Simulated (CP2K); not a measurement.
Crystal: TaN.

```
Ta N
1.0
     3.52301    0.00000    0.00000
     1.76150    3.05102    0.00000
     1.76150    1.01701    2.87653
Ta N
1 1
Direct
  0.00000 0.00000 0.00000
  0.25000 0.25000 0.25000
```

The cell comes from a database or a generator and needn't be the stable form of this composition.

Base run:

* Program: CP2K 2026.2
* Functional: LDA
* Potentials or basis: POTENTIAL_UZH Ta GTH-PBE-q13, N GTH-PBE-q5; TZVP-MOLOPT-PBE-GTH basis
* Density cutoff: 9184 eV
* k mesh: 9 × 9 × 9
* Occupations: fermi-dirac, width 0.05 eV
* Spin: no spin polarisation

Its results: band gap on the k mesh none (metal or under the smearing width); pressure -33.7 GPa.

After a change of settings the same cell gave: band gap on the k mesh none (metal or under the smearing width); pressure -29.7 GPa. Which change was it?
A. functional from LDA to PBE
B. functional from LDA to OLYP
C. functional from LDA to PBEsol
D. functional from LDA to WC

B.

OLYP binds less tightly than LDA, so the same cell stands under more pressure.

Caveats: the potentials were made for another functional, which shifts forces and pressure; the pressure on the cell as given is tens of GPa; the basis of atomic orbitals isn't converged, which shifts pressures, moduli and gaps; spin-orbit coupling is left out, which moves the levels of the heavy elements (some runs).

Cost: 7 timed runs behind this (inputs of 2 atoms) took 69 s to 3.4 min of wall time each (median 81 s), on one thread of Arm Neoverse V1. Of these: LDA band structure, 69 s; PBEsol band structure, 73 s; WC single point, 81 s; PBE single point, 81 s; OLYP single point, 88 s. Each time covers all that its run computed. The hosts were shared with other jobs, which can slow a run.
